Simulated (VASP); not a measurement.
Write the native input for VASP 6.6.1 that does the following.

```
Task                    : density of states
Functional              : PBEsol
Potentials or basis     : VASP PAW PBE potentials, release 64 (Ti_sv, S)
Cutoff                  : 520 eV
k mesh                  : 10 × 10 × 10
Occupations             : gaussian, width 0.05 eV
Spin                    : collinear spin, typed start
Starting moments        : [0.05, 0.0] μB
Dipole correction       : no
k mesh for the DOS      : 15 × 15 × 15
Occupations for the DOS : tetrahedron
Further INCAR settings  : ALGO = Normal; EDIFF = 1e-06
```

The system is TiS.

```
Ti S
1.0
     0.00000    2.68728    2.68728
     2.68728    0.00000    2.68728
     2.68728    2.68728    0.00000
Ti S
1 1
Cartesian
  0.0000 0.0000 0.0000
  1.3436 1.3436 1.3436
```

The cell comes from a database or a generator and needn't be the stable form of this composition.

The input as run:

POSCAR

```
TiS
1.0
    0.0000000000      2.6872805015      2.6872805015
    2.6872805015      0.0000000000      2.6872805015
    2.6872805015      2.6872805015      0.0000000000
Ti S
1 1
Direct
    0.0000000000      0.0000000000      0.0000000000
    0.2500000000      0.2500000000      0.2500000000
```

INCAR.step1

```
SYSTEM = TiS
PREC     = Accurate       ! precision mode
ENCUT    = 520            ! plane-wave cutoff, eV
EDIFF    = 1E-6           ! SCF threshold, eV
ISMEAR   = 0              ! smearing method
SIGMA    = 0.05           ! smearing width, eV
LREAL    = .False.        ! projectors in reciprocal space
LASPH    = .True.         ! aspherical terms in the spheres
NELM     = 150            ! most SCF steps
ALGO     = Normal         ! electronic algorithm
ISIF     = 2              ! what is computed and relaxed
LWAVE    = .False.        ! write WAVECAR
LCHARG   = .True.         ! write CHGCAR
ISPIN    = 2              ! spin polarisation
MAGMOM   = 0.05 0         ! initial moments
LMAXMIX  = 4              ! l up to which the mixer works
GGA      = PS             ! functional
NBANDS   = 20             ! bands
```

KPOINTS.step1

```
regular mesh
0
Gamma
  10 10 10
  0 0 0
```

INCAR.step2

```
SYSTEM = TiS
PREC     = Accurate       ! precision mode
ENCUT    = 520            ! plane-wave cutoff, eV
EDIFF    = 1E-6           ! SCF threshold, eV
ISMEAR   = -5             ! smearing method
SIGMA    = 0.05           ! smearing width, eV
LREAL    = .False.        ! projectors in reciprocal space
LASPH    = .True.         ! aspherical terms in the spheres
NELM     = 150            ! most SCF steps
ALGO     = Normal         ! electronic algorithm
ISIF     = 2              ! what is computed and relaxed
LWAVE    = .False.        ! write WAVECAR
LCHARG   = .False.        ! write CHGCAR
ISPIN    = 2              ! spin polarisation
MAGMOM   = 0.05 0         ! initial moments
LORBIT   = 11             ! projections on sites
LMAXMIX  = 4              ! l up to which the mixer works
GGA      = PS             ! functional
NEDOS    = 2001           ! points of the DOS
ICHARG   = 11             ! starting density
```

KPOINTS.step2

```
regular mesh
0
Gamma
  15 15 15
  0 0 0
```

Potentials or basis: VASP PAW PBE potentials, release 64 (Ti_sv, S).

The run is started by

```bash
$ cat potpaw_PBE.64/Ti_sv/POTCAR potpaw_PBE.64/S/POTCAR > POTCAR
$ cp INCAR.step1 INCAR
$ cp KPOINTS.step1 KPOINTS
$ mpirun -np 1 vasp_std > vasp.out
$ cp INCAR.step2 INCAR
$ cp KPOINTS.step2 KPOINTS
$ mpirun -np 1 vasp_std > vasp.out
```

Results of the run:

| Quantity | Value |
| --- | --- |
| Net moment | 0.00 μB per cell |
| Valence electrons inside the program's atomic spheres | Ti 10.33; S 3.79 |

Run time: 63 s on 1 thread of Intel(R) Xeon(R) 6975P-C (Granite Rapids), on a shared host, peak memory 0.24 GiB.
